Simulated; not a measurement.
Theory: DFT PBE, scalar-relativistic, plane waves, PAW. Settings: cutoff 420 eV, Γ-centred meshes spaced at most about 0.3 Å⁻¹, and about 0.25 Å⁻¹ or finer for metals (2π included), Gaussian smearing. No spin polarisation.

Temperature and zero-point effects are left out.

Problem. Which of these relaxed structures of Al3SiNO is the lowest in energy?
A.

```
Al Si N O
1.0
     5.31533    0.00000    0.00000
     0.00000    2.82840    0.00000
    -2.67549    0.00000    5.93218
Al Si N O
3 1 1 1
Direct
  0.65145 0.00000 0.88865
  0.34855 0.00000 0.11135
  0.00000 0.50000 0.50000
  0.50000 0.50000 0.50000
  0.50000 0.50000 0.00000
  0.00000 0.00000 0.00000
```

B.

```
Al Si N O
1.0
     3.32340    0.00000    0.00000
     0.00000    5.08818    0.00000
     0.00000    0.00000    5.25124
Al Si N O
3 1 1 1
Direct
  0.50000 0.00000 0.76605
  0.50000 0.00000 0.23395
  0.50000 0.50000 0.50000
  0.50000 0.50000 0.00000
  0.00000 0.00000 0.00000
  0.00000 0.50000 0.50000
```

Solution. A. The other, B, lies 0.44 eV/atom higher. Forms: A P2/m; B Pmmm. Both come from invented guesses.

Cells relaxed within their symmetry can be saddle points. Some candidate types were left out of the draw beforehand, so a known form may be missing.
